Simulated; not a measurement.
Space group P-3m1 (No. 164). a = 3.212 Å, b = 3.212 Å, c = 15.701 Å, α = 90.00°, β = 90.00°, γ = 120.00°
| atom | site | symmetry | x | y | z |
| --- | --- | --- | --- | --- | --- |
| Hf | 2d | 3m. | 0.3333 | 0.6667 | 0.0957 |
| Hf | 2d | 3m. | 0.3333 | 0.6667 | 0.4196 |
| Hf | 2d | 3m. | 0.6667 | 0.3333 | 0.2580 |
| H | 2d | 3m. | 0.3333 | 0.6667 | 0.9623 |

Equation of state of this Hf$_{3}$H structure (not necessarily the ground state), with shape and atoms relaxed at each volume where symmetry leaves them free. It has no gap at any of these volumes. Level of theory: DFT PBE, scalar-relativistic, plane waves, PAW.

Cutoff 420 eV; k points 12×12×2 on the computed 8-atom cell (Γ-centred); Gaussian smearing, width 0.10 eV; no spin polarisation.

| V (Å³/atom) | E − E(largest V) (meV/atom) | P (GPa) |
| --- | --- | --- |
| 15.432 | 53.49 | 17.88 |
| 15.959 | 4.11 | 12.45 |
| 16.485 | -28.67 | 7.73 |
| 17.011 | -47.05 | 3.62 |
| 17.537 | -52.88 | 0.02 |
| 18.063 | -47.74 | -3.13 |
| 18.589 | -32.92 | -5.91 |
| 19.291 | 0.00 | -9.09 |

Q: Fit a third-order Birch–Murnaghan equation, E = E0 + (9V0B0/16)·[(x − 1)³B0' + (x − 1)²(6 − 4x)] with x = (V0/V)^(2/3), to E(V).

A: V0 = 17.54 Å³/atom, B0 = 112 GPa, B0' = 3.4.

Spin-orbit coupling is left out, which matters for the bands of heavy elements.

The cell was found from a proposed guess, not taken from experiment.

Of two of the runs behind this (PBE cell relaxation; inputs of 8 atoms), the shorter needed 40 s of wall time and the longer 3.2 min, on one thread of Intel Xeon at 2.7 GHz. Launch command: `dft run input.yaml --threads 1 --pin off --max-ram 2560MiB --backend cpu --events-out ev --progress --plain --runs-dir out`. The hosts were shared, and the program was a development build.
